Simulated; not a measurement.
The calculation used DFT PBE, scalar-relativistic, plane waves, PAW. Several structures of Al₂GaSb₃ were relaxed, and the powder pattern of one of them was computed from 10° to 70° in 2θ (λ = 1.5406 Å; lines under 1 % are left out).

Cu Kα1 powder pattern (kinematic, no thermal factors).
```tsv
2θ (°)	relative intensity
14.77	19
21.71	24
26.36	46
29.79	100
33.91	52
37.16	66
39.75	3
44.26	16
45.74	20
46.91	2
50.82	16
52.87	28
54.26	36
55.21	1
57.81	10
60.02	9
60.99	2
61.87	12
66.39	12
```

**Question.** Which structure gives it?
A.

```
Al Ga Sb
1.0
     3.33278    1.92418    4.10511
    -3.33278    1.92418    4.10511
     0.00000   -3.84836    4.10511
Al Ga Sb
2 1 3
Direct
  0.48904 0.48904 0.48904
  0.82925 0.82925 0.82925
  0.05350 0.05350 0.05350
  0.48106 0.99090 0.48106
  0.48106 0.48106 0.99090
  0.99090 0.48106 0.48106
```

B.

```
Al Ga Sb
1.0
     6.92136    0.00000    0.00000
    -3.46068    5.99407    0.00000
     0.00000    0.00000    4.08985
Al Ga Sb
2 1 3
Direct
  0.66667 0.33333 0.00000
  0.33333 0.66667 0.00000
  0.00000 0.00000 0.00000
  0.50000 0.00000 0.50000
  0.00000 0.50000 0.50000
  0.50000 0.50000 0.50000
```

C.

```
Al Ga Sb
1.0
     4.19138    0.00000    0.00000
    -2.09569    3.62984    0.00000
     0.00000    0.00000    9.69431
Al Ga Sb
2 1 3
Direct
  0.33333 0.66667 0.73591
  0.33333 0.66667 0.41260
  0.00000 0.00000 0.27519
  0.66667 0.33333 0.57357
  0.66667 0.33333 0.10334
  0.00000 0.00000 0.89938
```

D.

```
Al Ga Sb
1.0
     4.17536   -4.94235    0.00000
     4.17536    4.94235    0.00000
     0.00000    0.00000    5.31388
Al Ga Sb
2 1 3
Direct
  0.19848 0.19848 0.50000
  0.80152 0.80152 0.50000
  0.50000 0.50000 0.50000
  0.79146 0.20854 0.50000
  0.20854 0.79146 0.50000
  0.50000 0.50000 0.00000
```

**Answer.** B. Its strongest line, at 2θ = 29.79°, has d = λ/(2 sin θ) = 2.997 Å and is the (2 0 0) reflection of the conventional P6/mmm cell with a = 6.921 Å, c = 4.090 Å. The others have their strongest lines at 31.8° (A); 30.7° (C); 21.3° (D).

The cells needn't be stable.
